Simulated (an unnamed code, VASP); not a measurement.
# GaAs in two plane-wave programs

Wanted: the spread between two codes on one cell, functional and k mesh. The cell is taken from a series of runs on this material, whose earlier steps may have relaxed, scaled, displaced or heated it; both programs get it as it stands.

Method: plane waves, with VASP 6.6.1 beside it; r2SCAN, in the unnamed code.

## 1. Set-up

The structure is cubic, space group F-43m (No. 216). The conventional cell has a = 5.665 Å, b = 5.665 Å, c = 5.665 Å, α = 90.00°, β = 90.00°, γ = 90.00°. As has 4 Ga at 2.45 Å nearest. Nearest to Ga lie 4 As at 2.45 Å. Farther neighbours are not listed.

As a file:

```xyz
2
Lattice="0.0000 2.8326 2.8326 2.8326 0.0000 2.8326 2.8326 2.8326 0.0000" Properties=species:S:1:pos:R:3 pbc="T T T"
As    0.0000    0.0000    0.0000
Ga    1.4163    1.4163    1.4163
```

## 2. VASP: relaxation of cell and atoms, r2SCAN, pair 1

The relaxed volume is the usual yardstick between codes: in a stiff, nearly cubic crystal its relative difference is about their pressure difference at one cell divided by the bulk modulus.

Lines of VASP's logs that name or quote its potential files are left out.

Input file INCAR:

```
SYSTEM = GaAs
PREC = Accurate
ENCUT = 550
EDIFF = 1E-07
NELM = 120
ISMEAR = 0
SIGMA = 0.01
LREAL = .FALSE.
ALGO = Normal
METAGGA = R2SCAN
LASPH = .TRUE.
NBANDS = 15
LORBIT = 11
LWAVE = .FALSE.
LCHARG = .FALSE.
ISIF = 3
IBRION = 2
NSW = 80
EDIFFG = -0.005
GGA_COMPAT = .FALSE.
NELMIN = 4
EFERMI = MIDGAP
LMIXTAU = .TRUE.
```

Input file POSCAR:

```
GaAs
1.0
    0.0000000000      2.8326380000      2.8326380000
    2.8326380000      0.0000000000      2.8326380000
    2.8326380000      2.8326380000      0.0000000000
As Ga
1 1
Direct
    0.0000000000      0.0000000000      0.0000000000
    0.2500000000      0.2500000000      0.2500000000
```

Input file KPOINTS:

```
Automatic mesh
0
Gamma
8 8 8
0 0 0
```

PAW data sets: As and Ga_d (PBE family, release 64).

Command:

```bash
$ mpirun -np 1 vasp_std
```

Numbers of over 12 decimals in the logs are rounded to 6 here.

The program printed:

```text
[banner, memory and clock lines left out]
running    1 mpi-ranks, on    1 nodes
 distrk:  each k-point on    1 cores,    1 groups
 distr:  one band on    1 cores,    1 groups

 POSCAR found type information on POSCAR AsGa
 POSCAR found :  2 types and       2 ions
|                                                                             |
|               ----> ADVICE to this user running VASP <----                  |
|                                                                             |
|     You enforced a specific xc type in the INCAR file but a different       |
|     [... a line on the potential file left out ...]
|     I HOPE YOU KNOW WHAT YOU ARE DOING!                                     |
|                                                                             |

 LDA part: xc-table for (None), standard interpolation
 POSCAR, INCAR and KPOINTS ok, starting setup
 FFT: planning ... GRIDC
 FFT: planning ... GRID_SOFT
 FFT: planning ... GRID
 WAVECAR not read
 entering main loop
       N       E                     dE             d eps       ncg     rms          rms(c)
DAV:   1     0.679401411336E+02    0.67940E+02   -0.94676E+03   870   0.180E+03
DAV:   2    -0.218341332067E+02   -0.89774E+02   -0.85931E+02   968   0.350E+02
DAV:   3    -0.290139581278E+02   -0.71798E+01   -0.71501E+01  1024   0.734E+01
DAV:   4    -0.291334728161E+02   -0.11951E+00   -0.11948E+00  1046   0.108E+01
DAV:   5    -0.291350933543E+02   -0.16205E-02   -0.16205E-02  1115   0.114E+00    0.316E+00
DAV:   6    -0.270068553327E+02    0.21282E+01   -0.57144E-01   996   0.151E+01    0.193E+00
DAV:   7    -0.271079851053E+02   -0.10113E+00   -0.30257E-01   926   0.674E+00    0.879E-01
DAV:   8    -0.270248836068E+02    0.83101E-01   -0.13680E-01   870   0.458E+00    0.355E-01
DAV:   9    -0.269590703470E+02    0.65813E-01   -0.23601E-01   870   0.420E+00    0.229E-01
DAV:  10    -0.269587671755E+02    0.30317E-03   -0.80747E-02   870   0.248E+00    0.720E-02
DAV:  11    -0.270512785948E+02   -0.92511E-01   -0.46906E-02   870   0.176E+00    0.590E-02
DAV:  12    -0.270487348724E+02    0.25437E-02   -0.11976E-03  1150   0.336E-01    0.278E-02
DAV:  13    -0.270526338686E+02   -0.38990E-02   -0.12061E-03   905   0.357E-01    0.147E-02
DAV:  14    -0.270530691460E+02   -0.43528E-03   -0.32162E-04  1017   0.205E-01    0.636E-03
DAV:  15    -0.270531500504E+02   -0.80904E-04   -0.68645E-05   898   0.986E-02    0.623E-03
DAV:  16    -0.270531669707E+02   -0.16920E-04   -0.29914E-06  1150   0.188E-02    0.352E-03
DAV:  17    -0.270531703541E+02   -0.33834E-05   -0.44495E-07  1003   0.761E-03    0.146E-03
DAV:  18    -0.270531744171E+02   -0.40630E-05   -0.15893E-06   940   0.148E-02    0.544E-04
DAV:  19    -0.270531745436E+02   -0.12649E-06   -0.47731E-08   743   0.262E-03    0.243E-04
DAV:  20    -0.270531744774E+02    0.66169E-07   -0.18067E-08   743   0.137E-03
   1 F= -.27053174E+02 E0= -.27053174E+02  d E =-.270532E+02
[...]
2 F= -.27053179E+02 E0= -.27053179E+02  d E =-.458681E-05
[...]
3 F= -.27053204E+02 E0= -.27053204E+02  d E =-.290591E-04
 curvature:  -0.25 expect dE=-0.653E-05 dE for cont linesearch -0.653E-05
 ZBRENT: interpolating
 opt :   0.6768  next Energy=   -27.053208 (dE=-0.332E-04)
 bond charge predicted
       N       E                     dE             d eps       ncg     rms          rms(c)
DAV:   1    -0.270532319049E+02   -0.28293E-04   -0.33532E-04  1080   0.353E-01    0.307E-02
DAV:   2    -0.270532073651E+02    0.24540E-04   -0.32258E-05  1101   0.128E-01    0.145E-02
DAV:   3    -0.270532001384E+02    0.72267E-05   -0.65187E-06  1059   0.552E-02    0.307E-03
DAV:   4    -0.270531987486E+02    0.13898E-05   -0.22649E-06   934   0.212E-02    0.879E-04
DAV:   5    -0.270531998865E+02   -0.11379E-05   -0.23865E-07   897   0.578E-03    0.790E-04
DAV:   6    -0.270531998546E+02    0.31851E-07   -0.74417E-09   526   0.913E-04
   4 F= -.27053200E+02 E0= -.27053200E+02  d E =-.253772E-04
 curvature:  -0.16 expect dE=-0.100E-06 dE for cont linesearch -0.100E-06
 trial: gam= 0.00000 g(F)=  0.521E-46 g(S)=  0.636E-06 ort =-0.887E-05 (trialstep = 0.935E+00)
 search vector abs. value=  0.637E-06
 reached required accuracy - stopping structural energy minimisation
```

From OUTCAR (step 2):

```text
ion  position               nearest neighbor table
   1  0.000  0.000  0.000-   2 2.45   2 2.45   2 2.45   2 2.45
   2  0.250  0.250  0.250-   1 2.45   1 2.45   1 2.45   1 2.45

  LATTYP: Found a face centered cubic cell.
 ALAT       =     5.6652760000

 Subroutine GETGRP returns: Found 24 space group operations
 (whereof 24 operations were pure point group operations)

The static configuration has the point symmetry T_d .

 Found     29 irreducible k-points:

   k-points           NKPTS =     29   k-points in BZ     NKDIM =     29   number of bands    NBANDS=     15

   dimension x,y,z NGX =    32 NGY =   32 NGZ =   32
   dimension x,y,z NGXF=    64 NGYF=   64 NGZF=   64

   ENCUT  =  550.0 eV  40.42 Ry    6.36 a.u.   7.66  7.66  7.66*2*pi/ulx,y,z

   NELECT =      18.0000    total number of electrons

 k-points in reciprocal lattice and weights: Automatic mesh
   0.00000000  0.00000000  0.00000000       0.002
   0.12500000  0.00000000  0.00000000       0.016
   0.25000000  0.00000000  0.00000000       0.016
   0.37500000  0.00000000  0.00000000       0.016
   0.50000000  0.00000000  0.00000000       0.008
   0.12500000  0.12500000  0.00000000       0.012
   0.25000000  0.12500000  0.00000000       0.047
   0.37500000  0.12500000  0.00000000       0.047
   0.50000000  0.12500000  0.00000000       0.047
[...]
-0.37500000  0.50000000  0.12500000       0.023
  -0.25000000  0.50000000  0.25000000       0.012

 average (electrostatic) potential at core
       1 -54.9856       2 -71.3236

 E-fermi :   4.0680

 k-point     1 :       0.0000    0.0000    0.0000
  band No.  band energies     occupation
    ...
      5     -11.5323      2.00000
      6      -9.5475      2.00000
      7       3.6029      2.00000
      8       3.6029      2.00000
      9       3.6029      2.00000
     10       4.5331      0.00000
     11       7.6410      0.00000
     12       7.6410      0.00000
     13       7.6410      0.00000
     14      11.8217      0.00000
    ...

 k-point     2 :       0.1250    0.0000    0.0000
  band No.  band energies     occupation
    ...
      5     -11.5324      2.00000
      6      -9.3573      2.00000
      7       1.6884      2.00000
      8       3.3635      2.00000
      9       3.3635      2.00000
     10       5.5337      0.00000
     11       7.9981      0.00000
     12       7.9981      0.00000
     13       8.1514      0.00000
     14      12.7581      0.00000
    ...

 k-point     3 :       0.2500    0.0000    0.0000
  band No.  band energies     occupation
    ...
      5     -11.5319      2.00000
      6      -8.8279      2.00000
      7      -0.5735      2.00000
      8       2.9103      2.00000
      9       2.9103      2.00000
     10       5.3954      0.00000
     11       8.5369      0.00000
     12       8.5369      0.00000
     13      10.0125      0.00000
     14      13.1449      0.00000
    ...

  Total       -0.0029658     -0.0029658     -0.0029658     -0.0000000      0.0000000     -0.0000000
  in kB       -0.1043192     -0.1043192     -0.1043192     -0.0000000      0.0000000     -0.0000000
  external PRESSURE =      -0.1043192 kB  Pullay stress =       0.0000000 kB

  energy-cutoff  :      550.00
  volume of cell :       45.55
      direct lattice vectors                 reciprocal lattice vectors
    -0.000000000  2.834548136  2.834548136    -0.176394958  0.176394958  0.176394958
     2.834548136 -0.000000000  2.834548136     0.176394958 -0.176394958  0.176394958
     2.834548136  2.834548136 -0.000000000     0.176394958  0.176394958 -0.176394958

 POSITION                                       TOTAL-FORCE (eV/Angst)
 -----------------------------------------------------------------------------------
     -0.00000      2.83455      2.83455         0.000000      0.000000     -0.000000
      1.41727      1.41727      1.41727        -0.000000     -0.000000      0.000000
 -----------------------------------------------------------------------------------
    total drift:                                0.000000      0.000000      0.000000

  FREE ENERGIE OF THE ION-ELECTRON SYSTEM (eV)
  ---------------------------------------------------
  free  energy   TOTEN  =       -27.0531998546 eV

  energy  without entropy=      -27.0531998546  energy(sigma->0) =      -27.05319985

 reached required accuracy - stopping structural energy minimisation

 total charge
# of ion       s       p       d       tot
------------------------------------------
    1        1.204   1.634   0.032   2.869
    2        0.847   0.788   9.998  11.632
--------------------------------------------------
tot          2.051   2.422  10.029  14.502

[... 3 further parts left out ...]
```

CONTCAR:

```
GaAs
   1.00000000000000
    -0.0000000000000000    2.8345481363996354    2.8345481363996354
     2.8345481363996354   -0.0000000000000000    2.8345481363996354
     2.8345481363996354    2.8345481363996354   -0.0000000000000000
  As              Ga
     1     1
Direct
     1.0000000000000000    0.0000000000000000    0.0000000000000000
     0.2500000000000000    0.2500000000000000    0.2500000000000000
```

The run keeps the 24 symmetry operations of its start, so it cannot find a distortion of lower symmetry.

## 3. The unnamed code: relaxation of cell and atoms, r2SCAN, pair 1

The unnamed code runs on its PAW soft_1 files.

The same cell, functional and mesh now go to the unnamed code, which takes its cutoff from its data sets.

Input file input.yaml:

```yaml
crystal:
  lattice:
    - [0.0, 2.832637812, 2.832637812]
    - [2.832637812, 0.0, 2.832637812]
    - [2.832637812, 2.832637812, 0.0]
  atoms:
    - { symbol: As, position: [0.0, 0.0, 0.0] }
    - { symbol: Ga, position: [0.25, 0.25, 0.25] }
kpoints:
  mp_grid: { grid: [8, 8, 8] }
hamiltonian:
  xc: r2scan
  pseudopotentials: { kind: paw, paw: { folder: soft_1 } }
scf:
  occupations: { method: fixed }
output:
  forces: true
  stress: true
  eigenvalues: true
relax:
  adjacent_minimum: "off"
  f_tol: 0.001
  max_steps: 60
  cell: { stress_tol: 0.01 }
```

Command:

```bash
$ dft run input.yaml --threads 8 --pin off --max-ram 16384MiB --backend cpu --events-out ev --progress --plain --runs-dir out
```

The program printed:

```text
Engine: dft, x86_64-unknown-linux-gnu
Pseudopotentials: kind: paw
Pseudopotential: As, paw, valence charge 15, recommended cutoff 500 eV (meta_gga), soft_1/As.paw
Pseudopotential: Ga, paw, valence charge 13, recommended cutoff 500 eV (meta_gga), soft_1/Ga.paw
Functional definition: r2SCAN
  parameter k0 = 0.174
  parameter k1 = 0.065
  parameter a1 = 4.9479
  exchange = r2scan_x(k0 = k0, k1 = k1, a1 = a1)
  correlation = r2scan_c
Crystal: 2 atoms, lattice volume = 45.457 Å³
Basis set: ecut = 500 eV, 1139 PW (Γ), exchange–correlation on 120×120×120 points (64 copies of the dense FFT grid, shifted against one another)
Bands: 18, of which v1, the nominal top of the filled ones, is band 14 counted from 1 (13 counted from 0)
Symmetry: 24 space group operations
Space group: F-43m (ITA 216), of the structure as read, at distance tolerance 3.6e-5 Å
k-points: 29 of 512 (time reversal used)
Non-local potential: As, projectors of the file, l = 0: 2, l = 1: 2, l = 2: 3, l = 3: 1
Non-local potential: Ga, projectors of the file, l = 0: 2, l = 1: 2, l = 2: 3, l = 3: 1
PAW form: soft (Blöchl's): semilocal exchange-correlation on the pseudo side does not see the compensation charge
PAW frozen core: As, regenerated for the run's functional (the file was generated under x = pbe(κ = 0.804, μ = 0.219515), c = pbe(β = 0.066725))
PAW frozen core: Ga, regenerated for the run's functional (the file was generated under x = pbe(κ = 0.804, μ = 0.219515), c = pbe(β = 0.066725))
PAW one-centre angular grid: As, 590 points (default); XC on 160 Gauss nodes
PAW one-centre angular grid: Ga, 590 points (default); XC on 160 Gauss nodes
Initial density: superposition of atomic densities (chi_scale 0.1, normalization cell, long waves kept (reshape's long-wave potential 0.00 eV rms))
Initial wavefunctions: pseudopotential atomic-orbital guess
Functional: x = r2scan, c = r2scan; τ floored in thin density (d = 2e-4 eV/Å³)
iter 1 solved again at ethr=2.02e-3 eV; its pass at ethr=3.10e-3 eV (dr2=5.65e-1 eV) is discarded
SCF iter   1: F=—  HF=-8655.768824 eV  |F-HF|=—  |Δ(HF+E_count)|=         —  Δρ=4.89e-2  dr2=5.65e-1  dr2_τ=5.47e-3  ethr=2.02e-3  ⟨swp⟩=1.0  Hψ=3023  notcnv=0  defer=3
preconditioner: auto → none  [insulator: Δε(μ)=0.789 eV  Ē_g=16.554 eV  n_scr=14 (ndim 8)  ℏωp=23.4 eV  f_vac=0.001  ε∞_Penn≈3.0]
SCF iter   2: F=—  HF=-8655.766015 eV  |F-HF|=—  |Δ(HF+E_count)|=   2.81e-3  Δρ=2.14e-2  dr2=1.06e-1  dr2_τ=6.49e-4  ethr=2.02e-3  ⟨swp⟩=3.2  Hψ=862  notcnv=0  defer=45
SCF iter   3: F=—  HF=-8655.780697 eV  |F-HF|=—  |Δ(HF+E_count)|=   1.47e-2  Δρ=7.23e-3  dr2=1.34e-2  dr2_τ=1.44e-4  ethr=3.79e-4  ⟨swp⟩=2.1  Hψ=856  notcnv=0  defer=45
SCF iter   4: F=—  HF=-8655.770067 eV  |F-HF|=—  |Δ(HF+E_count)|=   1.06e-2  Δρ=7.84e-4  dr2=1.07e-4  dr2_τ=3.70e-6  ethr=4.79e-5  ⟨swp⟩=2.6  Hψ=893  notcnv=0  defer=51
SCF iter   5: F=—  HF=-8655.770108 eV  |F-HF|=—  |Δ(HF+E_count)|=   4.13e-5  Δρ=2.99e-4  dr2=1.62e-5  dr2_τ=4.96e-7  ethr=3.83e-7  ⟨swp⟩=2.0  Hψ=963  notcnv=0  defer=52
SCF iter   6: F=—  HF=-8655.770115 eV  |F-HF|=—  |Δ(HF+E_count)|=   7.24e-6  Δρ=5.38e-5  dr2=6.01e-7  dr2_τ=9.84e-9  ethr=5.77e-8  ⟨swp⟩=2.5  Hψ=889  notcnv=0  defer=22
SCF iter   7: F=-8655.770116 eV  HF=-8655.770116 eV  |F-HF|=1.32e-8  |Δ(HF+E_count)|=   5.03e-7  Δρ=8.12e-6  dr2=2.22e-8  dr2_τ=7.96e-10  ethr=3.57e-10  ⟨swp⟩=7.1  Hψ=2757  notcnv=0
SCF 1 converged in 7 iterations: F = -8655.770116 eV  dr2 = 2.22e-8
  greatest PAW one-centre occupation: 0.999 electrons in one spin orbital (limit 2), on the As atom at site 0 (counted from 0), in its partial waves of l = 2
relax step   1: F+E_penalty+E_count = -8655.77011578 eV  Δ(F+E_penalty+E_count) = +0.000e0 eV  max|allowed force component| = 4.770e-18 eV/Å  Δτ_max = 0.0000 Å  P = +0.002 GPa  Ω = 45.457 Å³  (7 SCF iters, dr2 threshold 1.00e-7 eV, accepted)
Initial density: handed on by an earlier stage of this run
Initial wavefunctions: pseudopotential atomic-orbital guess (no wavefunctions were taken with the density)
iter 1 solved again at ethr=5.30e-8 eV; its pass at ethr=3.10e-3 eV (dr2=1.48e-5 eV) is discarded
SCF iter   1: F=—  HF=-8655.770116 eV  |F-HF|=—  |Δ(HF+E_count)|=         —  Δρ=8.12e-6  dr2=2.28e-8  dr2_τ=7.95e-10  ethr=5.30e-8  ⟨swp⟩=3.1  Hψ=3535  notcnv=0  defer=52
preconditioner: auto → none  [insulator: Δε(μ)=0.970 eV  Ē_g=16.178 eV  n_scr=14 (ndim 8)  ℏωp=23.4 eV  f_vac=0.088  ε∞_Penn≈3.1]
SCF iter   2: F=—  HF=-8655.770116 eV  |F-HF|=—  |Δ(HF+E_count)|=   5.00e-7  Δρ=3.05e-6  dr2=1.73e-9  dr2_τ=5.66e-11  ethr=8.15e-11  ⟨swp⟩=2.5  Hψ=897  notcnv=0  defer=11
SCF iter   3: F=—  HF=-8655.770116 eV  |F-HF|=—  |Δ(HF+E_count)|=  2.96e-10  Δρ=9.98e-7  dr2=2.62e-10  dr2_τ=6.98e-12  ethr=6.19e-12  ⟨swp⟩=2.0  Hψ=928  notcnv=0  defer=11
SCF iter   4: F=—  HF=-8655.770116 eV  |F-HF|=—  |Δ(HF+E_count)|=  1.04e-10  Δρ=3.31e-7  dr2=3.28e-11  dr2_τ=8.27e-13  ethr=9.35e-13 (applied; sched 1.00e-12)  ⟨swp⟩=2.0  Hψ=928  notcnv=0  defer=11
SCF iter   5: F=—  HF=-8655.770116 eV  |F-HF|=—  |Δ(HF+E_count)|=  9.09e-12  Δρ=9.28e-8  dr2=2.28e-12  dr2_τ=2.51e-14  ethr=1.17e-13 (applied; sched 1.00e-12)  ⟨swp⟩=2.0  Hψ=783  notcnv=0  defer=11
SCF iter   6: F=-8655.770116 eV  HF=-8655.770116 eV  |F-HF|=1.82e-12  |Δ(HF+E_count)|=  3.64e-12  Δρ=2.40e-8  dr2=1.81e-13  dr2_τ=8.85e-16  ethr=1.00e-12  ⟨swp⟩=7.0  Hψ=2612  notcnv=0
SCF 2 converged in 6 iterations: F = -8655.770116 eV  dr2 = 1.81e-13
relax step   2: F+E_penalty+E_count = -8655.77011579 eV  Δ(F+E_penalty+E_count) = -6.617e-9 eV  max|allowed force component| = 5.927e-18 eV/Å  Δτ_max = 0.0000 Å  P = +0.002 GPa  Ω = 45.457 Å³  stress off target by 2.22e-3 GPa  SCF on the basis re-selected at this cell (its energy is not comparable with the rows above)  (6 SCF iters)
basis re-selected at this cell: Δ(F+E_penalty+E_count) = -6.617e-9 eV, ΔP = +0.000 GPa vs the last step (what re-selecting the basis moved, of the pressure what is left beyond the Pulay correction that the steps carried, after the strain that the cell walked since its last selection, with what the two solves' SCF thresholds leave and, on support functions, any second-order correction that the steps lacked; it is no m [...]
SCF converged after 6 iterations
Free energy (F): -8655.770116 eV
Harris-Foulkes:  -8655.770116 eV  (|F-HF|=1.82e-12)
Internal energy: -8655.770116 eV  (E = F + TS)
E sigma→0 (E₀):  -8655.770116 eV
Fermi energy:    7.594507 eV
--- Per-component energies (eV) ---
  E_band       = -340.433824
  E_kinetic    = 208.812268
  E_local      = -3669.949697  (includes V_loc(G=0)·N_el)
  E_nonlocal   = -484.143688
  E_hartree    = 2139.625627
  E_xc         = -123.549544
  E_vxc        = -135.917455  (∫ρ·V_xc dr)
  E_paw        = -4031.241087  (= ΣΔE_a)
  E_vpaw       = -545.611587  (= ΣTr[D̂ρ^β])
  E_aug_tail   = 0.000052  (compensation charges beyond the density's cutoff)
  E_vtau       = 7.125012  (kinetic-family band-sum trace: ∫τ·v_τ [+ j·A + Jᵃ·Aᵃ] dr)
  E_ewald      = -2693.213587
  E_core_change = -2.110460  (= ΣΔE_core)
  E_smearing   = -0.000000  (= −TS)
  E_closure    = 0.000000  (closes the sum)
  Σ components = -8655.770116   (vs F -8655.770116, Δ=0.00e0)
--- Forces (eV/Å), atoms counted from 1 ---
  atom   1  As     0.00000000     0.00000000     0.00000000
  atom   2  Ga     0.00000000    -0.00000000     0.00000000
  max |Σ_I F_I| component: 2.05e-17 eV/Å
--- Stress (GPa, compression-positive) ---
        0.002220       0.000000      -0.000000
       -0.000000       0.002220       0.000000
       -0.000000       0.000000       0.002220
  P = ⅓ Tr σ = 0.0022 GPa (0.022 kbar)
--- Band table (eV; the first three rows and the last of 29) ---
  k-point 0: bands = [... 10 lower, -5.5645, 7.5945, 7.5945, 7.5945, 8.5644, 11.6459, 11.6459, 11.6459]
  k-point 1: bands = [... 10 lower, -5.3735, 5.6878, 7.3546, 7.3546, 9.5535, 12.0043, 12.0043, 12.1603]
  k-point 2: bands = [... 10 lower, -4.8423, 3.4219, 6.9004, 6.9004, 9.4112, 12.5443, 12.5443, 14.0294]
  k-point 28: bands = [... 10 lower, -2.9085, 0.8395, 3.9840, 4.1918, 12.6010, 12.6619, 13.4952, 14.0880]
--- Relaxed structure (1 steps of the walk, 1 accepted, 1 SCFs on fresh bases) ---
  F+E_penalty+E_count = -8655.77011579 eV   max|allowed force component| = 5.927e-18 eV/Å   (the final SCF, on the basis selected at the relaxed cell)
  cell:  # Å, volume = 45.4572 Å³
    - [0.0, 2.832637812, 2.832637812]
    - [2.832637812, 0.0, 2.832637812]
    - [2.832637812, 2.832637812, 0.0]
  atoms:
    - { symbol: As, position: [0.0, 0.0, 0.0] }
    - { symbol: Ga, position: [0.25, 0.25, 0.25] }
```

Wall time 3.1 s (8 threads of Intel Xeon at 2.70GHz, shared host); peak memory 0.55 GiB.

## 4. Differences

Known differences besides the potentials themselves: VASP keeps PBE cores, the unnamed code makes them for the functional; fixed occupations in the unnamed code, narrow Gaussian smearing in VASP; the data sets hold 28 valence electrons in the unnamed code (on its PAW soft_1 files) and 18 in VASP; the cutoff is 500 eV in the unnamed code and 550 eV in VASP; the unnamed code adds a Pulay correction to the stress that steers its cell, VASP none. Total energies have different zeros and are not compared.

The two programs side by side:

| quantity | unnamed code | VASP | difference |
| --- | --- | --- | --- |
| volume (Å³) | 45.46 | 45.55 | -0.20 % |
| edge a after relaxation, in the typed setting (Å) | 4.006 | 4.009 | -0.07 % |

(Continued in part 2 of 2.)

[Lines on the potential files, build, host, timing and source positions are cut from VASP's logs without a mark.]

[Logs are printed without paths, hosts, clocks, repeated set-up lines and the standing remarks that a program may print on its own settings, such as how far it seeks lower states.]

[Hosts, paths, dates, database ids (printed as entryN), source tags and the programs' standing remarks are cut or masked in the printed files.]

[VASP runs that did not converge can be left out without a line of their own.]
